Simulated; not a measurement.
Ge started on a B site in wurtzite BN, 96 atoms, charge +1

All numbers come from an electronic-structure code (PAW, plane waves, no spin–orbit coupling) at the single k point (¼, ¼, ¼) without its symmetry partners. The atoms were relaxed with PBEsol in a fixed cell; other functionals are single points on those atoms unless said otherwise. The valence top and gap of the host come from its small cell on a dense mesh, with the band extrema sought between the mesh points, lined up by the mean potential, PBEsol gap 4.96 eV, HSE06 gap 6.52 eV. The charge correction uses an assumed dielectric constant of 7.

Cell: a = 7.623 Å, b = 8.802 Å, c = 8.407 Å, α = 90.00°, β = 90.00°, γ = 90.00°.

Nearest atoms after relaxation, from the placed atom (for vacancies from the middle of the vacant sites): N at 1.76 Å, N at 1.76 Å, N at 1.76 Å, N at 1.76 Å, B at 2.59 Å, B at 2.59 Å, N at 2.60 Å, B at 2.61 Å.

Chemical potentials μ are those of reference phases of the elements at zero temperature by the same functional (the usual solids, diamond for C, grey Sn, and the molecules H2, N2, O2, F2, Cl2, Br2 and S8).

```tsv
functional	E(defect) − E(host) − Σ nμ + q·E_VBM (eV)	monopole (eV)	alignment (eV)	formation energy at E_F = VBM (eV)	moment (μB)	wall time, shared host
PBEsol	3.54	0.35	0.16	4.05	0 (no spin)	17 s (relaxation)
```

(1) Estimate the formation energy and moment that HSE06 gives on these atoms.

HSE06 one-electron levels near the gap (the ten most localised at most), from the host's valence top, not corrected for the charge's images:

```csv
level (eV),spin,filling,atoms sharing it,element of the atom with most weight
-0.23,both,2.00,70.0,spread
```

All elements are taken at their own reference at once; growth conditions shift these energies, within the limits that competing phases set.

One k point and a cell of this size can leave errors of several tenths of an eV in such numbers.

Answers

(1) 3.39 eV at E_F = VBM (2.87 eV before the monopole term 0.35 eV and the alignment 0.17 eV), moment 0 (no spin).
